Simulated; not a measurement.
A crystal relaxed with r2SCAN in a PAW code has space group P-4m2 (No. 115) and a = 4.006 Å, c = 5.880 Å.

| atom | site | x | y | z |
| --- | --- | --- | --- | --- |
| B | 1a | 0.0000 | 0.0000 | 0.0000 |
| Xx | 2g | 0.0000 | 0.5000 | 0.2148 |
| Al | 1c | 0.5000 | 0.5000 | 0.5000 |

With r2SCAN the gap is 0.13 eV and direct, at Γ. The HSE06 gap is direct at Γ: 0.56 eV. With PBE the gap closes, the bands meeting at Γ. Meshes: r2SCAN 6×6×4, HSE06 4×4×4, PBE 6×6×4.

**Question.** Which element is Xx?
A. Sb
B. As
C. Bi
D. N

**Answer.** A. Xx is Sb: an ordered 4-atom cell of AlBSb2 on the zincblende lattice (P-4m2). Around B lie 4 Sb at 2.37 Å; around Sb lie 2 B at 2.37 Å and 2 Al at 2.61 Å; around Al lie 4 Sb at 2.61 Å.

The calculation is spin-unpolarised, and the structure need not be a phase that has been made.

Spin-orbit coupling is left out, which matters wherever the heavy atoms make up the band edges.

The meshes of the hybrids are coarse, so their gaps aren't converged to the digits shown.

Wall times with 4 atoms in the input: PBE band structure, 8 s; r2SCAN single point, 10 s; PBE relaxation, 25 s; r2SCAN relaxation, 37 s; HSE06 single point, 93 s. They ran on 2 threads (processor not recorded). This isn't a like-for-like benchmark. The program was a development build.
